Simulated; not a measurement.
The calculation used an electronic-structure code, DFT PBE, scalar-relativistic, plane waves, PAW. Several structures of Hg2P were relaxed, and the powder pattern of one of them was computed from 10° to 70° in 2θ (λ = 1.5406 Å; lines under 1 % are left out).

Cu Kα1 powder pattern (kinematic, no thermal factors).
2θ (°) (relative intensity): 23.24 (1), 26.90 (92), 38.41 (100), 47.51 (27), 55.44 (17), 62.67 (37), 69.46 (36)

Task: Which structure gives it?
A.

```
Hg P
1.0
     0.00000    5.95380    5.95380
     5.95380    0.00000    5.95380
     5.95380    5.95380    0.00000
Hg P
4 2
Direct
  0.62500 0.62500 0.62500
  0.12500 0.62500 0.62500
  0.62500 0.62500 0.12500
  0.62500 0.12500 0.62500
  0.50000 0.50000 0.50000
  0.75000 0.75000 0.75000
```

B.

```
Hg P
1.0
     0.00000    3.31187    3.31187
     3.31187    0.00000    3.31187
     3.31187    3.31187    0.00000
Hg P
2 1
Cartesian
  1.6559 1.6559 1.6559
  4.9678 4.9678 4.9678
  0.0000 0.0000 0.0000
```

C.

```
Hg P
1.0
     3.82841    0.00000    0.00000
     0.00000    3.82841    0.00000
     0.00000    0.00000    5.34490
Hg P
2 1
Direct
  0.00000 0.00000 0.00000
  0.50000 0.50000 0.50000
  0.50000 0.50000 0.00000
```

Result: B. Its strongest line, at 2θ = 38.41°, has d = λ/(2 sin θ) = 2.342 Å and is the (2 2 0) reflection of the conventional Fm-3m cell with a = 6.624 Å. The others have their strongest lines at 12.9° (A); 28.7° (C).

The cells needn't be stable.
